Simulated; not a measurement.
Theory: DFT PBE, scalar-relativistic, plane waves, PAW. All cells share a 420 eV cutoff and Γ-centred k meshes spaced at most about 0.3 Å⁻¹ (about 0.25 or finer for metals, 2π included). No spin polarisation.

Each guess is relaxed in cell and atoms at zero pressure, on a coarse mesh first where it starts far from rest and then on a converged one. The steps can't lower the symmetry of the start, but it can rise. Energies are static (0 K, no zero-point motion).

Two unrelaxed guesses for Sn5C:

Guess 1.

Space group P6/mmm (No. 191). a = 5.995 Å, b = 5.995 Å, c = 4.834 Å, α = 90.00°, β = 90.00°, γ = 120.00°
| atom | site | symmetry | x | y | z |
| --- | --- | --- | --- | --- | --- |
| Sn | 2c | -6m2 | 0.6667 | 0.3333 | 0.0000 |
| Sn | 3g | mmm | 0.5000 | 0.0000 | 0.5000 |
| C | 1a | 6/mmm | 0.0000 | 0.0000 | 0.0000 |

Guess 2.

Space group F-43m (No. 216). a = 8.421 Å, b = 8.421 Å, c = 8.421 Å, α = 90.00°, β = 90.00°, γ = 90.00°
```csv
atom,site,symmetry,x,y,z
Sn,4c,-43m,0.2500,0.2500,0.2500
Sn,16e,.3m,0.6250,0.1250,0.1250
C,4a,-43m,0.0000,0.0000,0.0000
```

Question: Which guess leads to the lower structure, and by how much?

Answer: Guess 2 ends lower, by 42 meV/atom. Guess 1: P6/mmm at 25.1 Å³/atom → P6/mmm at 28.7 Å³/atom; Guess 2: F-43m at 24.9 Å³/atom → F-43m at 27.0 Å³/atom. Counting Sn atoms around C (those within 1.25 times the shortest such distance or 1.15 times the sum of covalent radii, 1.27 where that leaves under three; a plus sign parts nearer from farther groups; the shortest distance is added where it exceeds 1.18 times the sum of covalent radii), the end of guess 1 has C 6+12 from 3.4 Å and the end of guess 2 has C 16 from 3.6 Å. End of guess 1. Conventional cell: a = 5.888 Å, c = 5.731 Å. Sn on a site of symmetry -6m2 is surrounded by 9 Sn at 3.33–3.40 Å and 3 C at 3.40 Å; Sn on a site of symmetry mmm is surrounded by 4 Sn at 2.94 Å and 4 Sn at 3.33 Å; C has 6 Sn at 3.40 Å (long against covalent radii, as for large ions). End of guess 2. Conventional cell: a = 8.657 Å. Around Sn on a site of symmetry 3m lie 6 Sn at 3.05–3.07 Å, 3 C at 3.59 Å and 3 Sn at 3.59 Å; Sn on a site of symmetry -43m is surrounded by 12 Sn at 3.59 Å and 4 C at 3.75 Å; C is surrounded by 16 Sn at 3.59–3.75 Å (long against covalent radii, as for large ions).

Ends held by symmetry can be saddle points. Neither end is the lowest form computed: that has space group P-62m (No. 189) and lies 0.65 eV/atom below the better end. Even the lowest of the cells shown lies +1.26 eV/atom against the elements. C stands nearly free of neighbours here, and without spin polarisation the energy of such atoms comes out too high. Some structure types and database cells were kept out of the candidates from the start, so a known form may be missing.
